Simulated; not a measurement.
All numbers below come from DFT PBE, scalar-relativistic, plane waves, PAW. All cells share a 420 eV cutoff and Γ-centred k meshes spaced about 0.3 Å⁻¹ or finer (0.25 for metals, 2π included). No spin polarisation.

A search over trial structures of ZrMo2C3 gave this relaxed cell.

```cif
data_structure
_symmetry_space_group_name_H-M 'P 1'
_symmetry_Int_Tables_number 1
_cell_length_a 8.3093
_cell_length_b 8.3093
_cell_length_c 8.3093
_cell_angle_alpha 21.430
_cell_angle_beta 21.430
_cell_angle_gamma 21.430
_cell_volume 67.10
loop_
_atom_site_label
_atom_site_type_symbol
_atom_site_fract_x
_atom_site_fract_y
_atom_site_fract_z
_atom_site_occupancy
Zr1 Zr 0.00063 0.00063 0.00063 1
Mo1 Mo 0.55661 0.55661 0.55661 1
Mo2 Mo 0.44200 0.44200 0.44200 1
C1 C 0.27442 0.27442 0.27442 1
C2 C 0.72557 0.72557 0.72557 1
C3 C 0.16744 0.16744 0.16744 1
```

Question: Is this structure dynamically stable?

Answer: As far as tested, yes. The phonons at Γ show no imaginary mode. (Phonon run: 12×12×12 k mesh, Gaussian smearing of 0.10 eV.) After random moves of the atoms it relaxes back. Other q points weren't tested. The optical modes at Γ run from 148 to 690 cm⁻¹. Zr is surrounded by 6 C at 2.28–2.30 Å, 6 Zr at 3.09 Å and 6 Mo at 3.18–3.23 Å; around Mo on its first site lie 6 C at 2.18–2.24 Å, 1 Mo at 2.79 Å, 6 Mo at 3.09 Å and 3 Zr at 3.23 Å; around Mo on its second site lie 3 C at 2.16 Å, 3 C at 2.29 Å, 1 Mo at 2.79 Å, 6 Mo at 3.09 Å and 3 Zr at 3.18 Å; C on its first site is surrounded by 3 Mo at 2.18 Å, 3 Zr at 2.30 Å and 1 C at 2.60 Å; 2 more sites not described.

Phonons of metals hang on the k mesh and the smearing.

Wall time of the runs, where recorded: PBE cell relaxation (6 atoms), 2.1 min on one thread; PBE phonon run, 12 min on 3 threads. They ran on Intel Xeon Gold 6455B (Sapphire Rapids). Launch command of the longer: `dft run input.yaml --threads 3 --pin off --max-ram 7680MiB --backend cpu --events-out ev --progress --plain --runs-dir out`. Each time covers all that its run computed. The hosts were shared with other jobs. The program was a development build.
